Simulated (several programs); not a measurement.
# PtOSe (Janus 2H monolayer) from semi-empirical methods to plane-wave DFT

PtOSe as a Janus 2H monolayer, relaxed with r2SCAN in the unnamed code, was computed with several methods. In-plane lattice: a = 3.906 Å, b = 3.906 Å, γ = 120.0°; thickness between the outer nuclei 1.81 Å. Pt is surrounded by 3 Se at 2.41 Å and 3 O at 2.45 Å; O is surrounded by 1 Se at 1.81 Å and 3 Pt at 2.45 Å; Se is surrounded by 1 O at 1.81 Å and 3 Pt at 2.41 Å. The calculation is spin-unpolarised, and the structure need not be a phase that has been made.

```xyz
3
Lattice="3.9065 0.0000 0.0000 -1.9532 3.3831 0.0000 0.0000 0.0000 29.7060" Properties=species:S:1:pos:R:3 pbc="T T F"
Pt    0.0000    2.2554    8.9648
O     1.9532    1.1277    9.9226
Se    1.9532    1.1277    8.1127
```
Periodic in the plane only; c spans the vacuum.

Gaps and times are for a single point on this cell. Times are rough, from shared hosts (AMD EPYC 7R13 Processor; Arm Neoverse V2; NVIDIA H100 80GB HBM3). A dagger marks a closed or tiny gap in a crystal that DFT finds insulating: a failure of the method or a wrong SCF state. PM6 (MOPAC), PM7 (MOPAC), GFN1-xTB (tblite), GFN2-xTB (tblite) treat a cluster of cells at its zone centre, which samples few k points: where these miss a band edge, the gap comes out too large for that reason alone. Gaps from k meshes are read at a limited set of points (mesh, symmetry points, PBE's band edges), so each method's own least gap may be somewhat smaller. xTB and the PM methods were fitted mostly to molecules, and can miss a solid's gap by electronvolts. Minimal bases can be far off for gaps. Times of the plane-wave ladder aren't listed, since it ran on unlike processors and cards. d marks a direct gap, i an indirect one (no mark: not told apart), a dash a value that wasn't computed or didn't pass its checks.

```tsv
method	kind	gap (eV)	atoms computed	processor time
PM7 (MOPAC)	semi-empirical	4.63	cluster	–
GFN1-xTB (tblite)	tight binding	0.00†	cluster	–
GFN2-xTB (tblite)	tight binding	0.64	cluster	–
PM6 (MOPAC)	semi-empirical	4.28	cluster	–
light PBE (260 eV and a coarse mesh)	light plane-wave	1.27 i	3	4.6 s
PBE+SOC	semilocal	1.05 i	3	–
PBE/single zeta (GPAW)	small basis	1.06 i	3	–
LDA	semilocal	1.28 i	3	–
PBE	semilocal	1.29 i	3	–
HSE06	hybrid	1.53 i	3	–
PBE0	hybrid	2.11 i	3	–
LC-ωPBE	hybrid	4.26 i	3	–
r2SCAN	semilocal	1.35 i	3	–
HSE06+SOC	hybrid	1.25 i	3	–
r2SCANh	hybrid	1.68 i	3	–
```

Against HSE06 (1.53 eV) and with closed or daggered gaps left aside, the nearest gap at the points sampled is that of r2SCANh (+0.15 eV) and the farthest that of PM7 (MOPAC) (+3.10 eV). HSE06 is only a yardstick of convenience, and nearness to it can be luck.

Only the rows marked +SOC include spin-orbit coupling.
